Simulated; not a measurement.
PbS₂ in the fluorite structure

Computed with an electronic-structure code (plane waves, PAW, 420 eV cutoff): PBE, scalar-relativistic, no spin polarisation, 10×10×10 k-mesh, Gaussian smearing of 0.05 eV; PAW files: the program's generated set soft_2.

```
CELL_PARAMETERS angstrom
0.00000 3.39102 3.39102
3.39102 0.00000 3.39102
3.39102 3.39102 0.00000
ATOMIC_POSITIONS crystal
Pb 0.00000 0.00000 0.00000
S 0.25000 0.25000 0.25000
S 0.75000 0.75000 0.75000
```

The structure was built from a prototype; whether the compound forms in it isn't claimed.

The cell has space group Fm-3m (read at 0.01 Å). In it the stress is 0.04, 0.04, 0.04, 0.00, 0.00, 0.00 GPa and the largest force component 0.000 eV/Å. Each change below starts from this cell, without further relaxation. Stress is in GPa, positive in compression, in the order xx, yy, zz, yz, xz, xy; energies are counted from the cell above and are free energies with the smearing's entropy, which match forces and stress in a metal.

Task: What happens when atom 2 (S) is moved by 0.20 Å along z?

Result: The energy changes by 24.3 meV per cell, and the force on it along the shift is -0.236 eV/Å (−F/u = 1.18 eV/Å²). Stress: 0.60, 0.60, -0.15, 0.00, 0.00, -1.11.
```
atom  Fx (eV/Å)     Fy      Fz
 Pb1      0.000  0.000   0.191
  S2      0.000  0.000  -0.236
  S3      0.000  0.000   0.045
```
In a harmonic crystal the energy would rise by −½F·u = ½ × 1.18 × 0.20² eV = 23.6 meV, which matches.

Task: What happens when atom 3 (S) is moved by 0.20 Å along y?

Result: The energy changes by 24.3 meV per cell, and the force on it along the shift is -0.236 eV/Å (−F/u = 1.18 eV/Å²). Stress: 0.60, -0.15, 0.60, 0.00, 1.11, 0.00.
```tsv
atom	Fx (eV/Å)	Fy	Fz
Pb1	0.000	0.191	0.000
S2	0.000	0.045	0.000
S3	0.000	-0.236	0.000
```
In a harmonic crystal the energy would rise by −½F·u = ½ × 1.18 × 0.20² eV = 23.6 meV, which matches.

Task: What stress follows from an engineering strain of -2 % in yy, atoms carried along?

Result: 1.67, -0.44, 1.67, 0.00, 0.00, 0.00 GPa; the energy changes by -1.7 meV per cell.
The stress across the strain changes more than along it (C12 over C11 with clamped atoms), which a stable cubic crystal can't show: the cell is unstable or the mesh too coarse.
The stress changes with the wrong sign for a stable crystal (a clamped-atom constant of about -24 GPa), so the cell is unstable against this strain on this mesh; in a metal a finer mesh can change the sign.

Task: What stress follows from an engineering strain of -1 % in zz, atoms carried along?

Result: 0.80, 0.80, -0.15, 0.00, 0.00, 0.00 GPa; the energy changes by -0.3 meV per cell.
The stress across the strain changes more than along it (C12 over C11 with clamped atoms), which a stable cubic crystal can't show: the cell is unstable or the mesh too coarse.
The stress changes with the wrong sign for a stable crystal (a clamped-atom constant of about -19.2 GPa), so the cell is unstable against this strain on this mesh; in a metal a finer mesh can change the sign.

Task: All atoms and the cell are disturbed at random:
```xyz
3
Lattice="0.0415 3.3556 3.4180 3.3595 0.0021 3.4574 3.3835 3.4188 -0.0218" Properties=species:S:1:pos:R:3 pbc="T T T"
Pb   -0.0498   -0.0514   -0.1610
S     1.7552    1.6557    1.7726
S     5.0791    5.1723    5.2419
```
Give the energy change, the stress and the forces.

Result: 68.8 meV per cell; stress -0.27, 0.54, 2.38, 0.27, 1.13, 0.21 GPa.
| atom | Fx (eV/Å) | Fy | Fz |
| --- | --- | --- | --- |
| Pb1 | 0.308 | 0.162 | 0.531 |
| S2 | -0.039 | 0.088 | -0.254 |
| S3 | -0.269 | -0.250 | -0.277 |

Task: All atoms and the cell are disturbed at random:
```xyz
3
Lattice="0.0446 3.4681 3.4469 3.4353 0.1077 3.3839 3.4584 3.4281 0.0846" Properties=species:S:1:pos:R:3 pbc="T T T"
Pb    0.0162   -0.0726    0.0347
S     1.6182    1.8248    1.7750
S     5.3039    5.2516    5.1056
```
Give the energy change, the stress and the forces.

Result: 37.4 meV per cell; stress 0.23, 0.52, -0.16, 0.83, -0.60, -0.93 GPa.
```
atom  Fx (eV/Å)      Fy      Fz
 Pb1     -0.119   0.199  -0.030
  S2      0.159  -0.294  -0.196
  S3     -0.040   0.094   0.225
```

For elements this heavy, spin–orbit coupling would shift levels and gaps; it isn't included here. A displaced or strained copy of the relaxed cell lay 0.6 meV/atom lower, so on this mesh the structure isn't a minimum; in a metal a finer mesh can change so small a difference.

Run times: 7 timed runs behind this (PBE single point; inputs of 3 atoms) took 2.4 to 21 s of wall time each (median 9.6 s), on 2 threads of Intel Xeon Platinum 8488C (Sapphire Rapids). Launch command: `dft run input.yaml --threads 2 --pin off --max-ram 2662MiB --backend cpu --events-out ev --progress --plain --runs-dir out`. The hosts were shared, so the times are rough. The program was a development build.
